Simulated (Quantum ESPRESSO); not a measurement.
Al2Cl in Quantum ESPRESSO: the effect of functional

Al2Cl:

```
Al Cl
1.0
     0.00000    2.96262    2.96262
     2.96262    0.00000    2.96262
     2.96262    2.96262    0.00000
Al Cl
2 1
Direct
  0.25000 0.25000 0.25000
  0.75000 0.75000 0.75000
  0.00000 0.00000 0.00000
```

The cell was built by a generator and needn't be a form met in nature.

Alike in all runs:

- Program: Quantum ESPRESSO 7.5
- Task: phonons
- k mesh: 6 × 6 × 6, shifted
- Occupations: fermi-dirac, width 0.05 eV
- Spin: no spin polarisation

Each run relaxes the cell or the atoms first.

**Question.** One run gave: relaxed volume 25.94 Å³/atom; highest phonon frequency -10 cm⁻¹. Which functional did it use?
A. LDA
B. PBE
C. PW91
D. PBEsol
E. revPBE

**Answer.** D.

```tsv
functional	potentials or basis	cutoff	relaxed volume (Å³/atom)	highest phonon frequency (cm⁻¹)
LDA	PseudoDojo 0.4.1 SR LDA standard	762 eV	25.34	1
PBE	PseudoDojo 0.4.1 SR PBE standard	789 eV	27.69	-2
PBEsol	PseudoDojo 0.4.1 SR PBEsol standard	789 eV	25.94	-10
revPBE	PseudoDojo 0.4.1 SR PBE standard	789 eV	28.41	-2
PW91	PseudoDojo 0.4.1 SR PBE standard	789 eV	27.88	10
```

Caveats: the mesh is thin for the phonons of a metal; some modes are imaginary; the volume moved by over 15 % at a fixed basis, so the end points are rough; an odd number of electrons without spin polarisation forces a metal; a magnetic or distorted state may lie lower; the potentials were made for another functional, which shifts forces and pressure (some runs).

Wall-clock times: LDA phonon run, 7.9 min; PBEsol phonon run, 8.4 min; PW91 phonon run, 9 min; PBE phonon run, 9.3 min; revPBE phonon run, 9.7 min. They ran on one thread of Arm Neoverse V2. The times give a sense of scale, and aren't a controlled comparison. The hosts were shared, so the times are rough.
